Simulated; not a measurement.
Method: DFT PBE, scalar-relativistic, plane waves, PAW. All cells share a 420 eV cutoff and Γ-centred k meshes spaced about 0.3 Å⁻¹ or finer (0.25 for metals, 2π included). No spin polarisation.

Temperature and zero-point effects are left out.

Two forms of Hf2ZrGe2 were relaxed alike.

A.

```xyz
5
Lattice="-2.0203 3.0263 3.9903 2.0203 -3.0263 3.9903 2.0203 3.0263 -3.9903" Properties=species:S:1:pos:R:3 pbc="T T T"
Zr    0.0000    0.0000    0.0000
Hf    0.0000    3.0263    1.6416
Hf    2.0203    0.0000    2.3487
Ge    2.0203    1.7611    0.0000
Ge    0.0000    1.2652    3.9903
```

B.

```xyz
10
Lattice="5.0815 -5.0864 0.0000 5.0815 5.0864 0.0000 0.0000 0.0000 3.7168" Properties=species:S:1:pos:R:3 pbc="T T T"
Zr    5.0815    1.7308    1.8584
Zr    5.0815   -1.7308    1.8584
Hf    2.5407    2.5432    0.0000
Hf    8.4362    0.0000    1.8584
Hf    1.7267    0.0000    1.8584
Hf    2.5407   -2.5432    0.0000
Ge    5.0815   -3.7629    0.0000
Ge    5.0815    3.7629    0.0000
Ge    6.4209    0.0000    0.0000
Ge    3.7420    0.0000    0.0000
```

Task: Which form is favoured at zero pressure, and by what margin per atom?

Result: B is lower, by 235 meV/atom. A has space group Immm (No. 71), 19.5 Å³/atom and no gap on its mesh; B has space group Cmmm (No. 65), 19.2 Å³/atom and no gap. Counting Ge atoms around Hf and Zr (those within 1.25 times the shortest such distance or 1.15 times the sum of covalent radii; a slash parts the counts of unlike sites), A has Hf 6, Zr 4 and B has Hf 4/6, Zr 6. A holds Ge–Ge pairs (shortest 2.53 Å); in B the shortest Ge–Ge distance is 2.65 Å, near bonding range too. In A, Zr is surrounded by 4 Ge at 2.68 Å, 4 Hf at 3.10 Å and 4 Hf at 3.44 Å; around Hf lie 6 Ge at 2.89–2.94 Å, 2 Zr at 3.10 Å, 1 Hf at 3.28 Å, 2 Zr at 3.44 Å and 4 Hf at 3.71 Å; Ge is surrounded by 1 Ge at 2.53 Å, 2 Zr at 2.68 Å and 6 Hf at 2.89–2.94 Å. In B, Zr has 6 Ge at 2.75–2.87 Å, 4 Hf at 3.25 Å, 1 Zr at 3.46 Å, 2 Zr at 3.72 Å and 4 Hf at 3.77 Å; Hf on a site of symmetry 2/m is surrounded by 4 Ge at 2.81–2.82 Å, 4 Zr at 3.25 Å and 4 Hf at 3.25 Å; around Ge on a site of symmetry m2m lie 1 Ge at 2.65 Å, 2 Zr at 2.75 Å and 6 Hf at 2.82–2.86 Å; 2 more sites not described. Both come from trial cells of a structure search.

These runs have no spin–orbit coupling, which can matter for Hf. Trial moments fell under 0.15 μB along the way in Immm and Cmmm; another start might hold them. With atoms moved at random, B came back. A had no clear such test and can be a saddle point.

Wall-clock times, where recorded: PBE single point (2 runs, 5 to 10 atoms), 17 to 44 s each on one thread; PBE cell relaxation (2 runs, 5 to 10 atoms), 65 s to 1.9 min each on one thread; PBE phonon run, 9.2 min on 3 threads. They ran on AMD EPYC 9R45 (Zen 5). Launch command of the longest: `dft run input.yaml --threads 3 --pin off --max-ram 7680MiB --backend cpu --events-out ev --progress --plain --runs-dir out`. The times give a sense of scale, and aren't a controlled comparison. The hosts were shared with other jobs. The program was a development build.
